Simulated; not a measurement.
TiSi: which shells make which states

```
Ti Si
1.0
     0.00000    2.89542    2.89542
     2.89542    0.00000    2.89542
     2.89542    2.89542    0.00000
Ti Si
1 1
Cartesian
  0.0000 0.0000 0.0000
  1.4477 1.4477 1.4477
```

Atoms are numbered in the order listed.

The structure comes from a relaxation in the same program, started in the zincblende type, and has space group F-43m. Whether it is a known phase or the ground state wasn't checked.

The calculation used DFT, PBE, all-electron LAPW, scalar-relativistic.

The runs use a Γ-centred 12×12×12 k mesh, Fermi–Dirac smearing of 0.05 eV, basis error target 1 meV/atom, no spin polarisation.

Weights are projections on a minimal set of Löwdin-orthogonalised atomic shells, summed over atoms of an element; the rest lies outside that basis, and weights on diffuse cation s shells are inflated where empty shells are missing from it. Energies are in eV from the valence-band top.

Points: U (-0.375, -0.375, 0.250), L (0.000, 0.000, 0.500).

```tsv
state	character
U, -5.92 eV	?
U, -2.09 eV	Si 3p 61 %, Ti 3d 29 %, Ti 4s 9 %
U, -1.02 eV	?
U, -0.20 eV	Si 3p 52 %, Ti 3d 47 %
L, -6.39 eV	?
L, -2.51 eV	?
L, -0.67 eV (×2)	Ti 3d 65 %, Si 3p 35 %
```

(1) Fill in "character" for the row "L, -2.51 eV".

(2) What belongs in the row "U, -5.92 eV", column "character"?

(3) Fill in "character" for the row "L, -6.39 eV".

(4) Fill in "character" for the row "U, -1.02 eV".

## Answers

(1) Si 3p 83 %, Ti 4s 9 %.

(2) Si 3s 83 %, Ti 3d 15 %.

(3) Si 3s 74 %, Ti 4s 14 %, Ti 3d 11 %.

(4) Si 3p 79 %, Ti 4s 11 %, Ti 3d 5 %.

Time and hardware: the run behind this (2 atoms in its input) needed 31 s of wall time on one thread of Arm Neoverse V1, with a peak memory of 0.31 GiB. The command was `dft run input.yaml --threads 1 --pin off --max-ram 2048MiB --backend cpu --events-out ev --progress --plain --runs-dir out`. The host was shared, and the program was a development build.
